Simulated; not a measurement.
input.yaml

```yaml
crystal:
  lattice:
    - [2.6277319482, 0.0, 0.0]
    - [0.0, 2.6277319482, 0.0]
    - [0.0, 0.0, 2.6277319482]
  atoms:
    - { symbol: Si, position: [0.0, 0.0, 0.0] }
hamiltonian:
  xc: pbe
  pseudopotentials:
    kind: paw
    paw:
      Si: "pseudopotentials/Si.paw"
basis:
  ecutwfc: 420
  fft_grid_basis: typed
kpoints:
  mp_grid: { grid: [14, 14, 14], shift: [0, 0, 0] }
magnetization:
  spin_polarized: false
scf:
  occupations: { method: fermi_dirac, width: 0.1 }
  lower_state_search: "off"
output:
  stress: true
```

Output

```
Engine: dft, x86_64-unknown-linux-gnu
Pseudopotentials: kind: paw
Pseudopotential: Si, paw, valence charge 4, recommended cutoff 420 eV (normal) 
Functional definition: PBE
  parameter kappa = 0.804
  parameter beta = 0.06672455060314922
  exchange = pbe_x(kappa = kappa, mu = beta*pi^2/3)
  correlation = pbe_c(beta = beta)
Crystal: 1 atoms, lattice volume = 18.144 Å³
Basis set: ecut = 420 eV, 365 PW (Γ)
Bands: 6, of which v1, the nominal top of the filled ones, is band 2 counted from 1 (1 counted from 0)
Symmetry: 48 space group operations
Space group: Pm-3m (ITA 221), of the structure as read, at distance tolerance 2.6e-5 Å
k-points: 120 of 2744
Non-local potential: Si, projectors of the file, l = 0: 2, l = 1: 2, l = 2: 2
PAW form: soft (Blöchl's): semilocal exchange-correlation on the pseudo side does not see the compensation charge
PAW one-centre angular grid: Si, 110 points (default); XC on 64 Gauss nodes
Initial density: superposition of atomic densities (neutral atoms: chi_scale 0, normalization atom), corrected by the library's trained network
Initial wavefunctions: pseudopotential atomic-orbital guess
Functional: x = pbe(κ = 0.804, μ = 0.2195149727645171), c = pbe(β = 0.06672455060314922)
SCF iter   1: F=—  HF=-635.415222 eV  |F-HF|=—  |Δ(HF+E_count)|=         —  Δρ=1.58e-3  dr2=2.98e-4  ethr=1.77e-3  ⟨swp⟩=5.1  Hψ=6753  notcnv=0
SCF iter   2: F=—  HF=-635.415398 eV  |F-HF|=—  |Δ(HF+E_count)|=   1.76e-4  Δρ=8.93e-4  dr2=1.20e-4  ethr=7.45e-6  ⟨swp⟩=1.9  Hψ=1806  notcnv=0
SCF iter   3: F=—  HF=-635.415474 eV  |F-HF|=—  |Δ(HF+E_count)|=   7.57e-5  Δρ=2.51e-4  dr2=1.63e-5  ethr=3.00e-6  ⟨swp⟩=2.2  Hψ=952  notcnv=0
SCF iter   4: F=—  HF=-635.415469 eV  |F-HF|=—  |Δ(HF+E_count)|=   4.34e-6  Δρ=8.60e-5  dr2=1.84e-6  ethr=4.08e-7  ⟨swp⟩=1.0  Hψ=725  notcnv=0
iter 5 did not close the SCF: its close was put off for the readings that it lacked (scf_convergence_deferred on its scf_iter line)
SCF iter   5: F=-635.415469 eV  HF=-635.415469 eV  |F-HF|=2.75e-9  |Δ(HF+E_count)|=   6.23e-7  Δρ=6.07e-6  dr2=1.00e-8  ethr=4.61e-8  ⟨swp⟩=2.0  Hψ=961  notcnv=0
SCF iter   6: F=-635.415469 eV  HF=-635.415469 eV  |F-HF|=5.64e-10  |Δ(HF+E_count)|=   1.12e-9  Δρ=2.49e-6  dr2=1.66e-9  ethr=2.50e-10  ⟨swp⟩=1.4  Hψ=2043  notcnv=0
SCF 1 converged in 6 iterations: F = -635.415469 eV  dr2 = 1.66e-9
SCF converged after 6 iterations
Free energy (F): -635.415469 eV
Harris-Foulkes:  -635.415469 eV  (|F-HF|=5.64e-10)
Internal energy: -635.401752 eV  (E = F + TS)
E sigma→0 (E₀):  -635.408611 eV
Entropy (-TS):   -0.013716 eV (-13.716 meV/atom)
Fermi energy:    7.391673 eV
--- Per-component energies (eV) ---
  E_band       = 10.054044
  E_kinetic    = 38.326719
  E_local      = -9.987155  (includes V_loc(G=0)·N_el)
  E_nonlocal   = 25.283943
  E_hartree    = 2.195291
  E_xc         = -54.626425
  E_vxc        = -46.000114  (∫ρ·V_xc dr)
  E_paw        = -512.209822  (= ΣΔE_a)
  E_vpaw       = -1.960038  (= ΣTr[D̂ρ^β])
  E_aug_tail   = 0.000006  (compensation charges beyond the density's cutoff)
  E_ewald      = -124.384309
  E_smearing   = -0.013716  (= −TS)
  E_closure    = -0.000000  (closes the sum)
  Σ components = -635.415469   (vs F -635.415469, Δ=0.00e0)
--- Stress (GPa, compression-positive) ---
       -8.682059      -0.000000       0.000000
        0.000000      -8.682059       0.000000
        0.000000       0.000000      -8.682059
  P = ⅓ Tr σ = -8.6821 GPa (-86.821 kbar)
```

Command:

```sh
dft run input.yaml --threads 1 --pin off --max-ram 3584MiB --backend cpu --events-out ev --progress --plain --runs-dir out
```

On 1 thread of Intel(R) Xeon(R) Platinum 8259CL CPU @ 2.50GHz (Skylake/Cascade Lake) (shared host) this took about 1.7 s of wall time and 1.5 s of CPU time.
